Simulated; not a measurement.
# Structure relaxation of BaTl₃

Computed with DFT PBE, scalar-relativistic, plane waves, PAW. Cutoff 420 eV, Γ-centred k mesh, Gaussian smearing, no spin polarisation in the final step.

The start puts BaTl₃ on the sites of a reported ScCl3 cell (R-3, No. 148), with Ba in place of Sc, Tl in place of Cl, at a guessed volume.

```
Ba Tl
1.0
     3.51493    2.02935    6.52627
    -3.51493    2.02935    6.52627
     0.00000   -4.05869    6.52627
Ba Tl
2 6
Cartesian
  0.0000 0.0000 6.5256
  0.0000 0.0000 13.0532
  -1.1715 -2.0295 8.1317
  2.3434 0.0002 8.1317
  -1.1719 2.0293 8.1317
  1.1715 2.0295 11.4471
  -2.3434 -0.0002 11.4471
  1.1719 -2.0293 11.4471
```

Cell and atoms relax at zero pressure; the relaxation can't lower the symmetry of the start. After a coarse first stage the cell is made exact in the group found at 0.06 Å.

Energies over the elements count from the elements' standard structures at the same level, with no empirical corrections.

**Question.** Which crystal results?

**Answer.** It keeps R-3 (No. 148), but not the shape of the type it started on. Conventional cell: a = 8.330 Å, c = 14.416 Å. Around Ba lie 3 Tl at 3.50 Å and 6 Tl at 3.77–3.78 Å; Tl has 7 Tl at 3.29–3.64 Å, 1 Ba at 3.50 Å and 2 Ba at 3.77–3.78 Å.

```cif
data_structure
_symmetry_space_group_name_H-M 'R-3:H'
_symmetry_Int_Tables_number 148
_cell_length_a 8.3303
_cell_length_b 8.3303
_cell_length_c 14.4161
_cell_angle_alpha 90.000
_cell_angle_beta 90.000
_cell_angle_gamma 120.000
_cell_volume 866.36
loop_
_atom_site_label
_atom_site_type_symbol
_atom_site_symmetry_multiplicity
_atom_site_Wyckoff_symbol
_atom_site_fract_x
_atom_site_fract_y
_atom_site_fract_z
_atom_site_occupancy
Ba1 Ba 6 c 0.33333 0.66667 0.99615 1
Tl1 Tl 18 f 0.03341 0.24281 0.10323 1
```

**Question.** What are its volume, energy, density and gap?

**Answer.** The volume per atom is 36.10 Å³ and the density is 8.63 g/cm³. The energy over the elements is -0.25 eV/atom and the gap on the 6×6×6 mesh is 0 eV (a metal).

The final run used a 6×6×6 mesh on its 8-atom cell and 0.10 eV smearing. The k mesh leaves about 4 meV/atom of noise in metals. Spin–orbit coupling is left out. A structure relaxed within its symmetry needn't be a true minimum.

Cost: 3 runs of about 2.5 core-minutes in all, on Intel Xeon 6975P-C (Granite Rapids) (shared hosts).